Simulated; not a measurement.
This guess for Be3CdS4 is about to be relaxed.

```xyz
8
Lattice="5.1100 0.0000 0.0000 0.0000 5.1100 0.0000 0.0000 0.0000 5.1100" Properties=species:S:1:pos:R:3 pbc="T T T"
Be    0.0000    2.5550    2.5550
Be    2.5550    0.0000    2.5550
Be    2.5550    2.5550    0.0000
Cd    0.0000    0.0000    0.0000
S     3.6945    3.6945    1.4155
S     1.4155    1.4155    1.4155
S     3.6945    1.4155    3.6945
S     1.4155    3.6945    3.6945
```

These are results of DFT PBE, scalar-relativistic, plane waves, PAW, not measurements. Cutoff 420 eV, Gaussian smearing, Γ-centred meshes. Cell and atoms relax first on a coarse mesh, the cell is then made exact in the group found at 0.06 to 0.08 Å, and last on a converged mesh; the steps can't lower the symmetry of their start. No spin polarisation.

A guess keeps its type if space group and coordination stay and the shape of the cell changes little (axis ratios within about 15 %, angles within 6°); the volume may change.

Task: Does it keep its structure type, or change into something else?

Result: It keeps its type. The symmetry stays P-43m (No. 215). The volume per atom grows by 2.5 %, from 16.7 to 17.1 Å³. The shortest distance goes from 2.14 Å (Be–S) to 2.17 Å (Be–S). Counting neighbours within 15 % of an atom's shortest distance, the start has Be 4, Cd 4, S 4 and the end Be 4, Cd 4, S 4.

The last run used a 6×6×6 mesh for its 8-atom cell and Gaussian smearing of 0.02 eV. Symmetry constrained the relaxation, so the result can be a saddle point. Another cell of the same search, in Pmn2_1, lies 58 meV/atom lower, so this cell isn't the stable form at this level.

Time and hardware: 3 of the runs behind this (PBE cell relaxation; inputs of 8 to 16 atoms) needed 6.9 s to 4 min of wall time each, on one thread of AMD EPYC 7R43 (Zen 3). Launch command: `dft run input.yaml --threads 1 --pin off --max-ram 2560MiB --backend cpu --events-out ev --progress --plain --runs-dir out`. The hosts were shared, so the times are rough. The program was a development build.
